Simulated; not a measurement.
Computed with DFT PBE, scalar-relativistic, plane waves, PAW. All cells share a 420 eV cutoff and Γ-centred k meshes spaced about 0.3 Å⁻¹ or finer (0.25 for metals, 2π included). No spin polarisation.

These are static total energies at zero pressure.

Two forms of Cd₄Sb₂O were relaxed alike.

A.

```
CELL_PARAMETERS angstrom
1.78983 1.03336 14.14050
-1.78983 1.03336 14.14050
0.00000 -2.06671 14.14050
ATOMIC_POSITIONS crystal
Cd 0.85889 0.85889 0.85889
Cd 0.14111 0.14111 0.14111
Cd 0.69730 0.69730 0.69730
Cd 0.30270 0.30270 0.30270
Sb 0.58092 0.58092 0.58092
Sb 0.41908 0.41908 0.41908
O 0.00000 0.00000 0.00000
```

B.

```
CELL_PARAMETERS angstrom
3.32578 0.00000 0.00000
-1.66289 2.88021 0.00000
0.00000 0.00000 16.62464
ATOMIC_POSITIONS crystal
Cd 0.66667 0.33333 0.08868
Cd 0.66667 0.33333 0.91163
Cd 0.66667 0.33333 0.58745
Cd 0.66667 0.33333 0.41269
Sb 0.33333 0.66667 0.24059
Sb 0.00000 0.00000 0.75801
O 0.00000 0.00000 0.00005
```

Problem. Which form is favoured at zero pressure, and by what margin per atom?

Solution. A is lower, by 35 meV/atom. A has space group R-3m (No. 166), 22.4 Å³/atom and no gap on its mesh; B has space group P3m1 (No. 156), 22.7 Å³/atom and no gap. In A, Cd on its first site has 3 Cd at 3.00 Å, 3 Sb at 3.13 Å and 6 Cd at 3.58 Å; Sb has 6 Cd at 3.12–3.13 Å and 6 Sb at 3.58 Å; O is surrounded by 6 Cd at 2.44 Å; 1 more site not described. In B, around Cd on its first site lie 3 O at 2.42 Å, 1 Cd at 2.94 Å and 3 Sb at 3.17 Å; Sb on its first site is surrounded by 3 Cd at 3.17 Å, 6 Sb at 3.33 Å and 3 Cd at 3.45 Å; around O lie 6 Cd at 2.42 Å; 4 more sites not described. Both come from trial cells of a structure search, whose lowest cell (I4/mmm, 24.5 Å³/atom) lies 16 meV/atom below the lower of the two.

Spin–orbit coupling, which can matter for Sb, is left out. Cells relaxed within their symmetry can be saddle points. Some types were kept out of the candidates beforehand, so the set may lack a known form.

Run times: 3 of the runs behind this (PBE cell relaxation; inputs of 7 atoms) took 4.5 to 14 min of wall time each, on one thread of Arm Neoverse V2. Launch command: `dft run input.yaml --threads 1 --pin off --max-ram 2560MiB --backend cpu --events-out ev --progress --plain --runs-dir out`. The hosts were shared, so the times are rough. The program was a development build.
